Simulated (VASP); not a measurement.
# CsH (Fm-3m) in VASP: notebook

Aim: see how the results for CsH move with the level of theory and the settings. Levels: HSE06, PBE. Tasks: single point.

Program: VASP 6.6.1. These are calculated values, not measurements. Logs are shortened: lines on timing, memory, paths and dates and some standing lists are left out, and cuts for length are marked.

### 1 The crystal as given

It takes space group Fm-3m (No. 225, cubic). Conventional cell: a = 6.379 Å, b = 6.379 Å, c = 6.379 Å, α = 90.00°, β = 90.00°, γ = 90.00°. Cs (site symmetry m-3m) has 6 H at 3.19 Å as nearest neighbours. H (site symmetry m-3m) has 6 Cs at 3.19 Å as nearest neighbours.

The cell was built by a generator and needn't be a form met in nature.

### 2 Single point, HSE06

File POSCAR:

```
CsH
1.0
    0.0000000000      3.1892664411      3.1892664411
    3.1892664411      0.0000000000      3.1892664411
    3.1892664411      3.1892664411      0.0000000000
Cs H
1 1
Direct
    0.0000000000      0.0000000000      0.0000000000
    0.5000000000      0.5000000000      0.5000000000
```

File INCAR.step1:

```
PREC     = Accurate       # precision mode
ENCUT    = 520            # plane-wave cutoff, eV
EDIFF    = 1E-5           # SCF threshold, eV
ISMEAR   = 0              # smearing method
SIGMA    = 0.01           # smearing width, eV
LREAL    = F              # projectors in reciprocal space
LASPH    = T              # aspherical terms in the spheres
NELM     = 100            # most SCF steps
ALGO     = Normal         # electronic algorithm
ISIF     = 2              # what is computed and relaxed
LWAVE    = T              # write WAVECAR
LCHARG   = F              # write CHGCAR
GGA      = PE             # functional
NBANDS   = 12             # bands
```

File INCAR.step2:

```
PREC     = Accurate       # precision mode
ENCUT    = 520            # plane-wave cutoff, eV
EDIFF    = 1E-6           # SCF threshold, eV
ISMEAR   = 0              # smearing method
SIGMA    = 0.01           # smearing width, eV
LREAL    = F              # projectors in reciprocal space
LASPH    = T              # aspherical terms in the spheres
NELM     = 100            # most SCF steps
ALGO     = Normal         # electronic algorithm
ISIF     = 2              # what is computed and relaxed
LWAVE    = F              # write WAVECAR
LCHARG   = F              # write CHGCAR
GGA      = PE             # functional
LHFCALC  = T              # exact exchange
HFSCREEN = 0.2079         # screening, 1/A
PRECFOCK = Normal       
ISTART   = 1            
NBANDS   = 12             # bands
```

File KPOINTS:

```
Automatic mesh
0
Gamma
  4 4 4
```

Potentials or basis: VASP PAW PBE potentials, release 64 (Cs_sv, H).

Command:

```
$ cat potpaw_PBE.64/Cs_sv/POTCAR potpaw_PBE.64/H/POTCAR > POTCAR
$ cp INCAR.step1 INCAR
$ mpirun -np 1 vasp_std > vasp.out
$ cp INCAR.step2 INCAR
$ mpirun -np 1 vasp_std > vasp.out
```

OUTCAR:

```text
PREC = Accurate
   ENCUT = 520
   EDIFF = 1E-6
   ISMEAR = 0
   LREAL = F
   LASPH = T
   NELM = 100
   ISIF = 2
   GGA = PE
   LHFCALC = T
   HFSCREEN = 0.2079
   PRECFOCK = Normal
   ISTART = 1

 ion  position               nearest neighbor table
   1  0.000  0.000  0.000-
   2  0.500  0.500  0.500-

  LATTYP: Found a face centered cubic cell.
 ALAT       =     6.3785328822

  Lattice vectors:

 A1 = (   0.0000000000,   3.1892664411,   3.1892664411)
 A2 = (   3.1892664411,   0.0000000000,   3.1892664411)
 A3 = (   3.1892664411,   3.1892664411,   0.0000000000)

Analysis of symmetry for initial positions (statically):
=====================================================================
 Subroutine PRICEL returns:
 Original cell was already a primitive cell.

 Routine SETGRP: Setting up the symmetry group for a
 face centered cubic supercell.

 Subroutine GETGRP returns: Found 48 space group operations
 (whereof 48 operations were pure point group operations)
 out of a pool of 48 trial point group operations.

The static configuration has the point symmetry O_h .

Analysis of symmetry for dynamics (positions and initial velocities):
=====================================================================
 Subroutine PRICEL returns:
 Original cell was already a primitive cell.

 Routine SETGRP: Setting up the symmetry group for a
 face centered cubic supercell.

 Subroutine GETGRP returns: Found 48 space group operations
 (whereof 48 operations were pure point group operations)
 out of a pool of 48 trial point group operations.

The dynamic configuration has the point symmetry O_h .

 Subroutine INISYM returns: Found 48 space group operations
 (whereof 48 operations are pure point group operations),
 and found     1 'primitive' translations

----------------------------------------------------------------------------------------

                                     Primitive cell

  volume of cell :      64.8787

  direct lattice vectors                    reciprocal lattice vectors
     0.000000000  3.189266441  3.189266441    -0.156775863  0.156775863  0.156775863
     3.189266441  0.000000000  3.189266441     0.156775863 -0.156775863  0.156775863
     3.189266441  3.189266441  0.000000000     0.156775863  0.156775863 -0.156775863

  length of vectors
     4.510303855  4.510303855  4.510303855     0.271543761  0.271543761  0.271543761
[... 80 lines left out ...]
   EFERMI_NEDOS =   21; number of points for ismear=-14 and -15
   IALGO  =     38    algorithm
   IMIX   =      1    mixing-type and parameters
     AMIX     =   0.40;   BMIX     =  1.00
     AMIX_MAG =   1.60;   BMIX_MAG =  1.00
  volume/ion in A,a.u.               =      32.44       218.91
  Fermi-wavevector in a.u.,A,eV,Ry     =   0.877756  1.658719 10.482696  0.770456
  Thomas-Fermi vector in A             =   1.997749
   LORBIT       =      0    0 simple, 1 ext, 2 COOP (PROOUT), +10 PAW based schemes
   GGA     = PE    functional components
   LHFCALC =     T    Hartree Fock is set to
   PRECFOCK=normal    Normal, Fast or Accurate (Low or Medium for compatibility)
   ENCUT4O =  -1.0   cutoff for four orbital integrals eV
   NKREDX  =     1    reduce k-point grid by
   NKREDY  =     1    reduce k-point grid by
   NKREDZ  =     1    reduce k-point grid by
   AEXX    =    0.2500 exact exchange contribution
   HFSCREEN=    0.2079 screening length (either q_TF or 0.3 A-1)
   HFSCREENC=   0.2079 screening length for correlation (either q_TF or 0.3 A-1)
   ENCUTFOCK=  -1.0 apply spherical cutoff to Coloumb kernel
   IVDW    =     0    specifies the selected vdW correction
   LEPSILON=     F    determine dielectric tensor
   LRPA    =     F    only Hartree local field effects (RPA)
 non-spin polarized calculation
 Gauss-broadening in eV      SIGMA  =   0.01
  energy-cutoff  :      520.00
  volume of cell :       64.88
 maximum number of plane-waves:      1807
 NGX is ok and might be reduce to    36
  NGX = 28; NGY = 28; NGZ = 28

 number of electron       9.9999999 magnetization

 Free energy of the ion-electron system (eV)
  ---------------------------------------------------
  ext. energy  EPLUGINS =         0.00000000
  ---------------------------------------------------
  free energy    TOTEN  =        -5.20237409 eV

  energy without entropy =       -5.20237409  energy(sigma->0) =       -5.20237409

 E-fermi :  -0.4482     XC(G=0):  -6.0757

 val. band max:       -0.5647868606   @ k =   0.5000   0.0000   0.0000
 cond. band min:       2.6813038540   @ k =   0.5000   0.0000   0.0000
 fundamental gap:      3.2460907146
 Fermi energy:        -0.4481542866

 k-point     1 :       0.0000    0.0000    0.0000
  band No.  band energies     occupation
      1     -23.4644      2.00000
      2      -8.8994      2.00000
      3      -8.8994      2.00000
      4      -8.8994      2.00000
      5      -2.3377      2.00000
      6       5.7877      0.00000
      7       5.7877      0.00000
      8       5.7877      0.00000
      9       6.4172      0.00000
     10       7.6457      0.00000
     11       7.6457      0.00000
     12       9.4452      0.00000
[... 91 lines left out ...]
 k-point     8 :      -0.2500    0.5000    0.2500
  band No.  band energies     occupation
      1     -23.3515      2.00000
      2      -9.4109      2.00000
      3      -9.4109      2.00000
      4      -9.2358      2.00000
      5      -1.3304      2.00000
      6       4.6740      0.00000
      7       4.6740      0.00000
      8       5.7618      0.00000
      9       9.0916      0.00000
     10       9.6256      0.00000
     11       9.6256      0.00000
     12       9.6563      0.00000

------------------------ aborting loop because EDIFF is reached ----------------------------------------

  FORCE on cell =-STRESS in cart. coord.  units (eV):
  Direction    XX          YY          ZZ          XY          YZ          ZX
  --------------------------------------------------------------------------------------
  -------------------------------------------------------------------------------------
  Total        0.0446807      0.0446807      0.0446807     -0.0000000      0.0000000     -0.0000000
  in kB        1.1033875      1.1033875      1.1033875     -0.0000000      0.0000000     -0.0000000
  external PRESSURE =       1.1033875 kB  Pullay stress =       0.0000000 kB

 VOLUME and BASIS-vectors are now :
 -----------------------------------------------------------------------------
  energy-cutoff  :      520.00
  volume of cell :       64.88
      direct lattice vectors                 reciprocal lattice vectors
     0.000000000  3.189266441  3.189266441    -0.156775863  0.156775863  0.156775863
     3.189266441  0.000000000  3.189266441     0.156775863 -0.156775863  0.156775863
     3.189266441  3.189266441  0.000000000     0.156775863  0.156775863 -0.156775863

 POSITION                                       TOTAL-FORCE (eV/Angst)
 -----------------------------------------------------------------------------------
      0.00000      0.00000      0.00000         0.000000     -0.000000      0.000000
      3.18927      3.18927      3.18927         0.000000      0.000000     -0.000000
 -----------------------------------------------------------------------------------
    total drift:                                0.000000      0.000000      0.000000

  FREE ENERGIE OF THE ION-ELECTRON SYSTEM (eV)
  ---------------------------------------------------
  free  energy   TOTEN  =        -5.2023740895 eV

  energy  without entropy=       -5.2023740895  energy(sigma->0) =       -5.20237409
```

OUTCAR.step1:

```text
PREC = Accurate
   ENCUT = 520
   EDIFF = 1E-5
   ISMEAR = 0
   LREAL = F
   LASPH = T
[... 325 lines left out ...]
 -----------------------------------------------------------------------------------
      0.00000      0.00000      0.00000         0.000000      0.000000     -0.000000
      3.18927      3.18927      3.18927         0.000000      0.000000      0.000000
 -----------------------------------------------------------------------------------
    total drift:                               -0.000000      0.000000      0.000000

  FREE ENERGIE OF THE ION-ELECTRON SYSTEM (eV)
  ---------------------------------------------------
  free  energy   TOTEN  =        -4.5487222751 eV

  energy  without entropy=       -4.5487222751  energy(sigma->0) =       -4.54872228
```

OSZICAR.step1:

```text
N       E                     dE             d eps       ncg     rms          rms(c)
DAV:   1     0.430116312383E+02    0.43012E+02   -0.38269E+03   192   0.663E+02
DAV:   2    -0.142692361512E+01   -0.44439E+02   -0.42984E+02   252   0.114E+02
DAV:   3    -0.535337510401E+01   -0.39265E+01   -0.39177E+01   240   0.349E+01
DAV:   4    -0.539023786160E+01   -0.36863E-01   -0.36856E-01   228   0.390E+00
DAV:   5    -0.539038073578E+01   -0.14287E-03   -0.14287E-03   240   0.246E-01    0.379E+00
DAV:   6    -0.466991094238E+01    0.72047E+00   -0.50868E-01   200   0.287E+00    0.160E+00
DAV:   7    -0.452624816361E+01    0.14366E+00   -0.64844E-01   204   0.276E+00    0.693E-01
DAV:   8    -0.456082202454E+01   -0.34574E-01   -0.84749E-02   208   0.122E+00    0.514E-01
DAV:   9    -0.454827109597E+01    0.12551E-01   -0.21830E-02   216   0.635E-01    0.396E-02
DAV:  10    -0.454860170709E+01   -0.33061E-03   -0.32047E-03   200   0.225E-01    0.230E-02
DAV:  11    -0.454875833574E+01   -0.15663E-03   -0.31071E-04   204   0.847E-02    0.331E-02
DAV:  12    -0.454872101562E+01    0.37320E-04   -0.11567E-04   208   0.496E-02    0.338E-03
DAV:  13    -0.454872227515E+01   -0.12595E-05   -0.10716E-05   184   0.146E-02
   1 F= -.45487223E+01 E0= -.45487223E+01  d E =-.136120E-47
```

Wall time 5.7 min (1 thread of Intel Xeon Platinum 8375C at 2.90GHz (Ice Lake), shared host); peak memory 0.3 GiB.

Results:

```
Free energy            : -5.2024 eV
Pressure               : 0.1 GPa
Band gap on the k mesh : 3.25 eV, direct
```

Caveat: the k mesh is coarse (spacing up to 0.43 Å⁻¹), so the values aren't converged, least of all with exact exchange; the PAW data sets were made with another functional, which shifts forces and pressure a little; spin-orbit coupling is left out, which moves the levels of the heavy elements. A k mesh can miss the band edges.

### 3 Single point, PBE

File INCAR:

```
SYSTEM = CsH
PREC     = Accurate       ! precision mode
ENCUT    = 520            ! plane-wave cutoff, eV
EDIFF    = 1E-7           ! SCF threshold, eV
ISMEAR   = 0              ! smearing method
SIGMA    = 0.01           ! smearing width, eV
LREAL    = .FALSE.        ! projectors in reciprocal space
LASPH    = .TRUE.         ! aspherical terms in the spheres
NELM     = 80             ! most SCF steps
ALGO     = Normal         ! electronic algorithm
ISIF     = 2              ! what is computed and relaxed
LWAVE    = .FALSE.        ! write WAVECAR
LCHARG   = .FALSE.        ! write CHGCAR
GGA      = PE             ! functional
NBANDS   = 12             ! bands
```

File KPOINTS:

```
Automatic mesh
0
G
  6 6 6
  0 0 0
```

POSCAR is that of step 2.

Potentials or basis: VASP PAW PBE potentials, release 64 (Cs_sv, H).

Command:

```
$ cat potpaw_PBE.64/Cs_sv/POTCAR potpaw_PBE.64/H/POTCAR > POTCAR
$ mpirun -np 1 vasp_std > vasp.out
```

Wall time 26 s (1 thread of Intel Xeon Platinum 8375C at 2.90GHz (Ice Lake), shared host); peak memory 0.2 GiB.

Results (log left out):

* Free energy: -4.5497 eV
* Pressure: 0.3 GPa
* Band gap on the k mesh: 2.31 eV, direct

Levels at points of the mesh, in eV from the valence-band top:
```csv
k point,band 2,band 3,band 4,band 5,band 6,band 7,band 8,band 9
"(0.00, 0.00, 0.00)",-7.90,-7.90,-7.90,-1.70,5.23,5.23,5.23,5.88
"(0.50, 0.00, 0.00)",-8.72,-7.99,-7.99,0.00,2.31,4.78,4.78,7.42
"(0.50, 0.50, 0.00)",-8.60,-8.16,-8.16,-1.15,3.20,5.70,7.97,8.38
```

Caveat: spin-orbit coupling is left out, which moves the levels of the heavy elements. A k mesh can miss the band edges.

### 4 Single point, PBE

File INCAR:

```
SYSTEM = CsH
ALGO     = Fast           ! electronic algorithm
EDIFF    = 1E-6           ! SCF threshold, eV
ENCUT    = 520            ! plane-wave cutoff, eV
GGA      = PE             ! functional
ISIF     = 2              ! what is computed and relaxed
ISMEAR   = 0              ! smearing method
LASPH    = .TRUE.         ! aspherical terms in the spheres
LCHARG   = .FALSE.        ! write CHGCAR
LREAL    = .FALSE.        ! projectors in reciprocal space
LWAVE    = .FALSE.        ! write WAVECAR
NBANDS   = 12             ! bands
NELM     = 60             ! most SCF steps
PREC     = Accurate       ! precision mode
SIGMA    = 0.001          ! smearing width, eV
```

File KPOINTS:

```
k-points
0
G
  6 6 6
  0 0 0
```

POSCAR is that of step 3.

Command:

```
$ cat potpaw_PBE.64/Cs_sv/POTCAR potpaw_PBE.64/H/POTCAR > POTCAR
$ mpirun -np 1 vasp_std > vasp.out
```

It took 29 s on 1 thread of Intel Xeon Platinum 8375C at 2.90GHz (Ice Lake), shared host; peak memory 0.19 GiB.

The run converged. Its results:

```yaml
Free_energy: -4.5497 eV
Pressure: 0.3 GPa
Band_gap_on_the_k_mesh: 2.31 eV, direct
```

Levels at points of the mesh, in eV from the valence-band top:
| k point | band 2 | band 3 | band 4 | band 5 | band 6 | band 7 | band 8 | band 9 |
| --- | --- | --- | --- | --- | --- | --- | --- | --- |
| (0.00, 0.00, 0.00) | -7.90 | -7.90 | -7.90 | -1.70 | 5.23 | 5.23 | 5.23 | 5.88 |
| (0.50, 0.00, 0.00) | -8.72 | -7.99 | -7.99 | 0.00 | 2.31 | 4.78 | 4.78 | 7.42 |
| (0.50, 0.50, 0.00) | -8.60 | -8.17 | -8.17 | -1.15 | 3.20 | 5.70 | 7.97 | 8.38 |

Caveat: spin-orbit coupling is left out, which moves the levels of the heavy elements.

### 5 Overview

```csv
level,k mesh,smearing,exchange at q = 0,grid for exact exchange (PRECFOCK),screening parameter,mesh quality,gap on the mesh (eV),pressure (GPa)
HSE06,4 × 4 × 4,gaussian 0.01 eV,truncated,Normal,0.2079 1/A,coarse,3.25,0.1
PBE,6 × 6 × 6,gaussian 0.01 eV,-,-,-,not flagged,2.31,0.3
PBE,6 × 6 × 6,gaussian 0.001 eV,-,-,-,not flagged,2.31,0.3
```

Alike in all rows: task single point; potentials or basis VASP PAW PBE potentials, release 64 (Cs_sv, H); no spin polarisation; cell as given; cutoff (eV) 520.

Caveats: some runs use coarse meshes; spin-orbit coupling is left out, which moves the levels of the heavy elements; the PAW data sets were made with another functional, which shifts forces and pressure a little (some runs).

Total energies depend on the potentials used, so only differences within one code and one set of settings carry meaning.
